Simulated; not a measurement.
# MgI2: a single-point run

Wanted: a converged single-point run for MgI2, and a check of what comes out. The structure is shown as the input types it. The cell is built on a prototype (3R-MoS2 type) and needn't be the phase found in nature.

Method: density functional or hybrid calculation with the settings of its input, plane waves (as first typed).

4 further runs of the same task are left out: 2 that didn't finish, 2 set aside as unsound or not needed.

### Step 1. Starting point

Symmetry: R3m, No. 160, trigonal system. The conventional cell has a = 4.055 Å, b = 4.055 Å, c = 21.766 Å, α = 90.00°, β = 90.00°, γ = 120.00°. Around Mg (site symmetry 3m) lie 6 I at 2.98 Å. Around I (site symmetry 3m) lie 3 Mg at 2.98 Å.

As a file:

```cif
data_structure
_symmetry_space_group_name_H-M 'R3m:H'
_symmetry_Int_Tables_number 160
_cell_length_a 4.0550
_cell_length_b 4.0550
_cell_length_c 21.7663
_cell_angle_alpha 90.000
_cell_angle_beta 90.000
_cell_angle_gamma 120.000
_cell_volume 309.95
loop_
_atom_site_label
_atom_site_type_symbol
_atom_site_symmetry_multiplicity
_atom_site_Wyckoff_symbol
_atom_site_fract_x
_atom_site_fract_y
_atom_site_fract_z
_atom_site_occupancy
Mg1 Mg 3 a 0.66667 0.33333 0.33332 1
I1 I 3 a 0.33333 0.66667 0.08459 1
I2 I 3 a 0.00000 0.00000 0.24876 1
```

### Step 2. Input and run

input.yaml reads:

```yaml
crystal:
  lattice:
    - [2.0274773882, 1.1705646158, 7.255423456]
    - [-2.0274773882, 1.1705646158, 7.255423456]
    - [0.0, -2.3411292317, 7.255423456]
  atoms:
    - { symbol: Mg, position: [-1.00368e-05, -1.00368e-05, -1.00368e-05] }
    - { symbol: I, position: [0.4179194843, 0.4179194843, 0.4179194843] }
    - { symbol: I, position: [0.2487572191, 0.2487572191, 0.2487572191] }
kpoints:
  mp_grid: { grid: [6, 6, 6] }
hamiltonian:
  xc: pbesol
scf:
  occupations: { method: fixed }
  n_extra_bands: 4
  convergence: { dr2_threshold: 1.0 }
  max_iter: 88
output:
  forces: true
  stress: true
  eigenvalues: true
```

The run is started by

```bash
> dft run input.yaml --threads 4 --pin off --max-ram 3686MiB --backend cpu --events-out ev --progress --plain --runs-dir out
```

**Question.** How will this run end, and is anything wrong with its input?

The run converged and reported no error, with warnings (force scf threshold loose, stress scf threshold loose). Its log warns: «scf.convergence.dr2_threshold = 1e0 eV is looser than this run's default, which is 1e-7 eV or tighter. The error in the forces grows as the threshold's square root ...»

The threshold asked is loose, but the program put off the close and ended at dr2 = 2.2e-8, so little accuracy was lost here.

To check: delete scf.convergence.dr2_threshold (the default then holds).

Timing: of two timed runs behind this (inputs of 3 atoms), the shorter needed 7.3 s of wall time and the longer 8.3 s, on 4 threads (processor not recorded). Among them: PBEsol single point, 8.3 s. The program was a development build.
